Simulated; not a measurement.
## Li3Sb, a known structure type with other elements, at an estimated volume

```
CELL_PARAMETERS angstrom
2.76659 4.79187 0.00000
-2.76659 4.79187 0.00000
0.00000 -3.19458 5.15345
ATOMIC_POSITIONS crystal
Sb 0.18200 0.18200 0.54600
Sb 0.81800 0.81800 0.45400
Li 0.42200 0.07850 0.24150
Li 0.74100 0.42200 0.24150
Li 0.07850 0.74100 0.24150
Li 0.57800 0.92150 0.75850
Li 0.25900 0.57800 0.75850
Li 0.92150 0.25900 0.75850
```

The numbers come from plane-wave PAW DFT: r2SCAN, no spin polarisation, 500 eV, 6×6×6 Γ-centred k points, fermi-dirac occupations (width 0.1 eV). Nothing was relaxed.

**Formation energy.** 0.51 eV an atom against the elements' usual phases (free molecules for gases, crystals otherwise, with no correction for O₂ or N₂), so at this geometry it isn't bound against them. Relaxing would lower it.
**Electronic structure.** It is a metal, with about 2.5 states/eV a cell as the mean within 0.25 eV of the Fermi level, mostly Sb p (55 %) and Li s (30 %).
**Charges.** Bader charges in e: Li +0.81, Sb -2.44. In the mean Li gives up most and Sb takes most.
**Stress.** The pressure is 23.8 GPa (compression positive), so with the atoms held at these fractions the cell would first expand; the forces are large, so a full relaxation may end otherwise. The principal stresses 18.1, 26.7, 26.7 GPa differ, so its shape would change too.
**Forces.** The largest is on Sb2 (and as large on other atoms): 3.75 eV/Å, components (0.00, 0.00, 3.75). It makes 121° with the line to a nearest neighbour, Li3 at 2.12 Å.
**Contacts.** Sb–Li at 2.12 Å: least valence density 0.29 e/Å³ and ELF 0.15 there. These are pseudo-fields; inside the PAW spheres they differ from the all-electron ones.

Origin: a known structure type with other elements, at an estimated volume, so it need not be a known compound. Caveats: atoms or cell far from equilibrium.

Timing: the run behind this (8 atoms in its input) took 2.6 min (wall time) on one thread (processor not recorded). The program was a development build.
